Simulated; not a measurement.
Runs of the program on MnSe2. Symmetry: R-3m, No. 166, trigonal system. Conventional cell: a = 3.688 Å, b = 3.688 Å, c = 16.725 Å, α = 90.00°, β = 90.00°, γ = 120.00°. Mn (site symmetry -3m) has 6 Se at 2.53 Å as nearest neighbours. Se (site symmetry 3m) is surrounded by 3 Mn at 2.53 Å. The cell was built by a generator and needn't be a form met in nature.

| level | spin | U | fixed moment (μB) | gap on the mesh (eV) | pressure (GPa) | moment (μB) | largest force (eV/Å) |
| --- | --- | --- | --- | --- | --- | --- | --- |
| LDA+U | collinear, ferromagnetic start | Mn d U = 2 eV | 3 | - | -5.7 | 3.00 | 0.38 |
| PBE+U | collinear, ferromagnetic start | Mn d U = 3 eV | 4 | - | 3.3 | 4.00 | 0.49 |
| LDA+U | collinear, ferromagnetic start | Mn d U = 8 eV | 2 | - | 0.1 | 2.00 | (c) |
| LDA+U | collinear, random start | Mn d U = 8 eV | - | none | 3.2 | 3.34 | 0.75 |
| PBE+U | collinear, program default start | Mn d U = 3 eV | - | none | 2.2 | (a) | (b) |

Alike in all rows: task single point; potentials or basis built-in PAW; cell as given; k mesh 6 × 6 × 6; cutoff (eV) 420; smearing gaussian 0.05 eV.

Question: Estimate the missing entries.

Answer: (a) 3.14; (b) 0.20; (c) 0.13.

Caveats: the magnetic or orbital state may not be the lowest; a cell with one magnetic atom can't hold antiferromagnetic order, which such compounds often take; the total moment is fixed, so each spin has its own Fermi level (some runs); the PAW data sets come from PBE, with cores solved anew for the run's functional, which leaves a small shift of forces and pressure (some runs); the thresholds are loose for stress (some runs).

A k mesh can miss the band edges, and the runs leave out spin-orbit coupling on Se.

A gap of «none» marks a metal or a gap under the smearing width.

Wall-clock times with 3 atoms in the input: PBE+U single point (2 runs), 8.7 s to 1.9 min each; LDA+U single point (3 runs), 8.3 s to 6.6 min each. They ran on 2 threads of Arm Neoverse V1. Launch command: `dft run input.yaml --threads 2 --pin off --max-ram 5632MiB --backend cpu --events-out ev --progress --plain --runs-dir out`. Each time covers all that its run computed. The hosts were shared, so the times are rough. The program was a development build.
